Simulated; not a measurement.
Defects and dopants in GdMg2

Calculated with a plane-wave PAW code (scalar-relativistic, PAW set soft_2), not measured. The host crystal, relaxed (Kohn–Sham gap 0.00 eV):

```xyz
6
Lattice="0.0000 4.3017 4.3017 4.3017 0.0000 4.3017 4.3017 4.3017 0.0000" Properties=species:S:1:pos:R:3 pbc="T T T"
Gd    6.4526    6.4526    6.4526
Gd    4.3017    4.3017    4.3017
Mg    1.0754    1.0754    1.0754
Mg    1.0754    3.2263    3.2263
Mg    3.2263    1.0754    3.2263
Mg    3.2263    3.2263    1.0754
```

Atoms are relaxed in small periodic supercells at the host's cell. Formation energies are those of the neutral defect, with atoms from and to the elements' standard states and no corrections; they are left out where an element with a U changes, an open 4f shell is known to end too high at times, atoms moved far or the cell holds a carrier in a band. Distances are those to the atoms of the nearest element, out to 1.25 times the shortest (mean and range); atoms of other elements can lie among them. They are left out where the atom moved off its site or the cell is too small to hold the shell. Moments under 0.05 μB aren't shown.

| defect | method | host atoms | formation energy (eV) | nearest element, host → defect (Å) | notes |
| --- | --- | --- | --- | --- | --- |
| O interstitial | PBE | 24 | -4.33 | 3 Mg: 2.01 → 2.03 | b c |
| Pb on a Mg site | PBE | 24 | -0.85 | 6 Mg: 3.04 → 3.07 | a |
| Gd vacancy | PBE | 24 | ? | ? | b |

Notes: a, atoms kept the symmetry of the start, so a distorted state could lie lower; b, one start alone; c, one start site alone, and another structure may lie lower.

Problem. What does the calculation give for the withheld row?

Solution. formation energy (eV): 1.75; nearest element, host → defect (Å): 12 Mg: 3.57 → 3.61.

Among the PBE rows the formation energy rises in the order O interstitial (-4.33), Pb on a Mg site (-0.85), Gd vacancy (1.75).

Caveats: Gd without a U keeps its half-filled shell, but its 4f levels lie too near the Fermi level; open f or d shells may hold a state above the lowest; small cells.

Wall time of the runs, where recorded: PBE cell relaxation (3 runs, 6 atoms), 2.5 to 9.3 s each; PBE single point (3 runs, 24 atoms), 7.1 to 27 s each; PBE relaxation (3 runs, 23 to 25 atoms), 16 s to 11 min each. They ran on 8 threads of various AMD EPYC and Arm Neoverse processors. Launch command: `dft run input.yaml --threads 8 --pin off --max-ram 14336MiB --backend cpu --events-out ev --progress --plain --runs-dir out`. Each time covers all that its run computed. The machines were shared, so the times are rough. The program was a development build.
